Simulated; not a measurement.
All numbers below come from DFT PBE, scalar-relativistic, plane waves, PAW. Settings: cutoff 420 eV, Γ-centred meshes spaced at most about 0.3 Å⁻¹, and about 0.25 Å⁻¹ or finer for metals (2π included), Gaussian smearing. No spin polarisation.

Each guess is relaxed in cell and atoms at zero pressure, on a coarse mesh first where it starts far from rest and then on a converged one. The steps can't lower the symmetry of the start, but it can rise. Energies are static (0 K, no zero-point motion).

Two unrelaxed guesses for ScIn3As2:

A.

```cif
data_structure
_symmetry_space_group_name_H-M 'P6mm'
_symmetry_Int_Tables_number 183
_cell_length_a 6.0186
_cell_length_b 6.0186
_cell_length_c 4.2273
_cell_angle_alpha 90.000
_cell_angle_beta 90.000
_cell_angle_gamma 120.000
_cell_volume 132.61
loop_
_atom_site_label
_atom_site_type_symbol
_atom_site_symmetry_multiplicity
_atom_site_Wyckoff_symbol
_atom_site_fract_x
_atom_site_fract_y
_atom_site_fract_z
_atom_site_occupancy
Sc1 Sc 1 a 0.00000 0.00000 0.88881 1
In1 In 3 c 0.50000 0.50000 0.45952 1
As1 As 2 b 0.66667 0.33333 0.96314 1
```

B.

```cif
data_structure
_symmetry_space_group_name_H-M 'P6/mmm'
_symmetry_Int_Tables_number 191
_cell_length_a 6.0579
_cell_length_b 6.0579
_cell_length_c 4.7432
_cell_angle_alpha 90.000
_cell_angle_beta 90.000
_cell_angle_gamma 120.000
_cell_volume 150.74
loop_
_atom_site_label
_atom_site_type_symbol
_atom_site_symmetry_multiplicity
_atom_site_Wyckoff_symbol
_atom_site_fract_x
_atom_site_fract_y
_atom_site_fract_z
_atom_site_occupancy
Sc1 Sc 1 b 0.00000 0.00000 0.50000 1
In1 In 3 f 0.50000 0.00000 0.00000 1
As1 As 2 d 0.33333 0.66667 0.50000 1
```

Task: Do they relax into the same structure? If not, which is lower?

Result: No. A ends lower, by 15 meV/atom. A: P6mm at 22.1 Å³/atom → P6mm at 25.0 Å³/atom; B: P6/mmm at 25.1 Å³/atom → P6/mmm at 24.8 Å³/atom. Counting As atoms around In and Sc (those within 1.25 times the shortest such distance or 1.15 times the sum of covalent radii; the shortest distance is added where it is long for a bond), the end of A has Sc 6, In 4 from 3.1 Å and the end of B has Sc 6, In 4. End of A. Conventional cell: a = 5.703 Å, c = 5.328 Å. Sc has 6 As at 3.37 Å and 6 In at 3.43 Å; In is surrounded by 4 In at 2.85 Å, 4 As at 3.10–3.17 Å and 2 Sc at 3.43 Å; As is surrounded by 6 In at 3.10–3.17 Å, 3 As at 3.29 Å and 3 Sc at 3.37 Å. End of B. Conventional cell: a = 5.764 Å, c = 5.179 Å. Sc is surrounded by 6 As at 3.33 Å; In is surrounded by 4 In at 2.88 Å and 4 As at 3.08 Å; around As lie 6 In at 3.08 Å, 3 As at 3.33 Å and 3 Sc at 3.33 Å.

Ends held by symmetry can be saddle points. Even the lowest of the cells shown lies +0.13 eV/atom against the elements. The k mesh leaves some 4 meV/atom of noise in the energy of each metallic cell. Some types were kept out of the candidates beforehand, so the set may lack a known form.
